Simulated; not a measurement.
ZnPt, DFT, PBE, PAW with the program's default frozen-core files, scalar-relativistic, on 1 thread of Intel(R) Xeon(R) 6975P-C (Granite Rapids) (shared host).

Command: `dft run input.yaml --threads 1 --pin off --max-ram 2048MiB --backend cpu --events-out ev --progress --plain --runs-dir out`

```yaml
crystal:
  lattice:
    - [2.8771146096, 0.0, 0.0]
    - [0.0, 2.8771146096, 0.0]
    - [0.0, 0.0, 3.5259684137]
  atoms:
    - { symbol: Zn, position: [0.5, 0.5, 0.5] }
    - { symbol: Pt, position: [0.0, 0.0, 0.0] }
kpoints:
  mp_grid: { grid: [14, 14, 12] }
scf:
  occupations: { method: fermi_dirac, width: 0.05 }
hamiltonian:
  xc: pbe
  pseudopotentials: { kind: paw }
output:
  forces: true
  stress: true
  eigenvalues: true
  efg: { contact_densities: true }
  populations: true
```

**Question.** How large is the problem that the program sets up?

**Answer.** 252 irreducible k-points, 575 plane waves at Γ, 19 bands.

**Question.** About how long does it take, and how much memory?

**Answer.** 5 s of wall time for 6 SCF iterations, with a peak of 0.51 GiB. Times on shared machines scatter by tens of per cent.
